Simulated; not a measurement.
**TaNO at a changed volume — ¹⁷O NMR of the central transition**

Cell: an entry of the Crystallography Open Database (COD), relaxed with PBE at fixed cell and then changed (volume scaled by 1.04, ions relaxed).

Space group P2_1/c (No. 14); a = 5.0557, b = 5.1165, c = 5.2684 Å, β = 99.80°.

```
site  Wyckoff  site symmetry       x       y       z
  Ta       4e              1  0.2930  0.0472  0.2172
   N       4e              1  0.4477  0.7560  0.4760
   O       4e              1  0.0615  0.3237  0.3498
```

One atom of each set is listed.

Computed with an electronic-structure code: DFT, PBE, plane waves and PAW, scalar-relativistic, 420 eV cutoff, Γ-centred 6×6×6 k-points, Fermi–Dirac smearing 0.02 eV.

¹⁷O has I = 5/2 and Q = -25.58 mb (Pyykkö 2018); at 23.5 T its Larmor frequency is ν₀ = 135.7 MHz. Only the quadrupole interaction is simulated: positions count from each site's isotropic chemical shift, and J coupling is left out, as are shift anisotropy and dipolar coupling, which fast spinning averages.

(1) Simulate the second-order pattern (fast magic-angle spinning, Gaussian broadening 0.02 kHz) of site O (3 Ta at 2.03–2.19 Å).

Results:

(1) The calculation gives C_Q = 1.97 MHz and η = 0.91, so ν_Q = 0.295 MHz and the centre of gravity lies at -1.61 ppm (-0.218 kHz).

(offset (kHz), height): (-0.5097, 0), (-0.4864, 4), (-0.4630, 14), (-0.4397, 18), (-0.4164, 19), (-0.3931, 20), (-0.3698, 21), (-0.3465, 23), (-0.3232, 26), (-0.2999, 29), (-0.2766, 48), (-0.2533, 90), (-0.2300, 100), (-0.2067, 76), (-0.1834, 56), (-0.1601, 47), (-0.1367, 41), (-0.1134, 37), (-0.0901, 34), (-0.0668, 31), (-0.0435, 29), (-0.0202, 26), (0.0031, 10), (0.0264, 0)

Without spin–orbit coupling the gradients at and beside Ta can be off by some per cent, at some sites by more. At this changed cell the PBE pressure is -7 GPa.

The run behind this (12 atoms in its input) needed 58 s of wall time on 4 threads of Intel Xeon Platinum 8259CL (Skylake/Cascade Lake), with a peak memory of 0.97 GiB. Command: `dft run input.yaml --threads 4 --pin off --max-ram 8192MiB --backend cpu --events-out ev --progress --plain --runs-dir out`. The host was shared, so the time is rough. The program was a development build.
